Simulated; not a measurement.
Computed with an electronic-structure code, DFT PBE, scalar-relativistic, plane waves, PAW. All cells share a 420 eV cutoff and Γ-centred k meshes spaced at most about 0.3 Å⁻¹ (about 0.25 or finer for metals, 2π included). No spin polarisation in the final relaxations.

Each of these unrelaxed guesses is relaxed in cell and atoms within its symmetry. A guess keeps its type if space group and coordination stay and the shape of the cell changes little (axis ratios within about 15 %, angles within 6°); the volume may change.

1. Ag

```
CELL_PARAMETERS angstrom
1.69847 -1.91969 0.00000
1.69847 1.91969 0.00000
0.00000 0.00000 2.47524
ATOMIC_POSITIONS crystal
Ag 0.50000 0.50000 0.50000
```

2. Be3Zn2Te5

```
CELL_PARAMETERS angstrom
1.99294 1.15063 16.27230
-1.99294 1.15063 16.27230
0.00000 -2.30125 16.27230
ATOMIC_POSITIONS crystal
Be 0.00000 0.00000 0.00000
Be 0.20000 0.20000 0.20000
Be 0.80000 0.80000 0.80000
Zn 0.40000 0.40000 0.40000
Zn 0.60000 0.60000 0.60000
Te 0.70000 0.70000 0.70000
Te 0.30000 0.30000 0.30000
Te 0.90000 0.90000 0.90000
Te 0.50000 0.50000 0.50000
Te 0.10000 0.10000 0.10000
```

Q: Which keep their type?

A: Guess 2 keeps its type.

| guess | kept | start group | end group | V start (Å³/atom) | V end | b/a and c/a, end over start | nearest neighbours start | nearest neighbours end |
| --- | --- | --- | --- | --- | --- | --- | --- | --- |
| 1 | no | Cmmm | P6/mmm | 16.1 | 19.4 | - | Ag 6 | Ag 8 |
| 2 | yes | R-3m | R-3m | 22.4 | 21.1 | 1.00, 1.02 | Be 6, Te 6, Zn 6 | Be 6, Te 6, Zn 6 |

Neighbours count within 15 % of an atom's shortest distance; end groups are read at 0.02 Å (0.05 Å in metals).

Spin–orbit coupling, which can matter for Te, is left out. Cells relaxed within their symmetry can be saddle points; a later kick test found a lower structure for Ag P6/mmm.

Time and hardware: of two of the runs behind this (PBE cell relaxation), the shorter took 4.3 min of wall time and the longer 5.4 min, on 1 to 4 threads of Arm Neoverse N1. Launch command of the longer: `dft run input.yaml --threads 4 --pin off --max-ram 8192MiB --backend cpu --events-out ev --progress --plain --runs-dir out`. The hosts were shared, so the times are rough. The program was a development build.
